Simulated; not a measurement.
**Calculated ³³S NMR of the central transition for SnS2 at a changed volume**

Cell: a structure deposited in the COD, relaxed with PBE at fixed cell and then changed (volume scaled by 1.02, ions relaxed).

```
CELL_PARAMETERS angstrom
3.62887 0.00000 0.00000
-1.81444 3.14270 0.00000
0.00000 0.00000 5.49616
ATOMIC_POSITIONS crystal
Sn 0.00000 0.00000 0.00000
S 0.66667 0.33333 0.73122
S 0.33333 0.66667 0.26878
```

Sites (sets of like atoms) are named by element and the number of their first atom in this list.

Level of theory: DFT, PBE, plane waves and PAW, scalar-relativistic, 420 eV cutoff, Γ-centred 14×14×8 k-points, Fermi–Dirac smearing 0.02 eV.

³³S has I = 3/2 and Q = -69.40 mb (Pyykkö 2018); at 18.8 T its Larmor frequency is ν₀ = 61.5 MHz. Only the quadrupole interaction is simulated: positions count from each site's isotropic chemical shift, and shift anisotropy, dipolar and J coupling are left out.

(1) Give C_Q, η, the quadrupolar product P_Q = |C_Q|(1 + η²/3)^½, the second-order isotropic shift and the breadth of the pattern (static powder) for each S site.

Results:

(1) 

```
site     first shell  C_Q (MHz)     η  P_Q (MHz)  δ_QIS (ppm)  breadth (kHz)
   S  3 Sn at 2.56 Å       6.41  0.00       6.41         -272           87.1
```

δ_QIS = −(ν_Q²/30ν₀²)[I(I+1) − 3/4](1 + η²/3) × 10⁶ ppm with ν_Q = 3|C_Q|/[2I(2I−1)]; it falls as 1/B₀² in ppm, and the breadth as 1/B₀ in kHz.

An axis of threefold or higher order runs through S, so V_zz lies along it and η is zero.

Without spin–orbit coupling (the program notes it for Sn) the gradients can shift by some per cent, and by up to a factor of two, as the program warns. At this changed cell the PBE pressure is 6 GPa.

The relaxation (3 steps) took 14 s of wall time (14 s of CPU time) and 0.56 GiB at its peak, on 1 thread of Intel Xeon 6975P-C (Granite Rapids) (x86_64; 16 cores open to the job, memory cap 3.0 GiB, no GPU), a shared host with a load of 0.6 a core.
